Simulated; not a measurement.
A relaxed cell of Ge$_{3}$As$_{2}$ against its rivals

Atoms and cell were relaxed at zero pressure (5.8 % in volume from the start). The relaxed cell:

```
As Ge
1.0
     3.87534    0.00000    0.00000
    -1.93767    3.35614    0.00000
    -1.93767    1.11871    7.97427
As Ge
2 3
Direct
  0.59738 0.40262 0.79215
  0.40262 0.59738 0.20785
  0.79287 0.20713 0.37862
  0.20713 0.79287 0.62138
  0.00000 0.00000 0.00000
```

Space group R-3m (No. 166); conventional cell a = 3.875 Å, b = 3.875 Å, c = 23.923 Å, α = 90.00°, β = 90.00°, γ = 120.00°.

All energies were calculated with an electronic-structure code (PBE; 420 eV; 6×6×6 Γ-centred mesh; gaussian occupations of width 0.041 eV). Spin: none; no U, no spin-orbit coupling.

**Question.** Where does it lie against the elements?

**Answer.** 0.090 eV an atom at 0 K against the elements' lowest computed crystals and the free molecules of gases, with no empirical correction.

**Question.** Does it lie on the convex hull?

**Answer.** Among the phases that we computed and relaxed alike, the lowest mixture with other formulas is 20 % Ge + 80 % GeAs (shares of atoms). The cell lies 129 meV an atom above it, so it would gain by splitting into them.

The start was: a known structure type with other elements put in, at an estimated volume. An invented cell need not be a known compound.

Caveats: differences under 20 meV an atom lie within the error of meshes and cutoff; the relaxation keeps the start's symmetry, so a distorted cell may lie lower; the k mesh is coarse if the cell is a metal.

Time and hardware: the run behind this (5 atoms in its input) took 34 s of wall time on 2 threads (processor not recorded). Command: `dft run input.yaml --threads 2 --pin off --max-ram 3584MiB --backend cpu --events-out ev --progress --plain --runs-dir out`. The program was a development build.
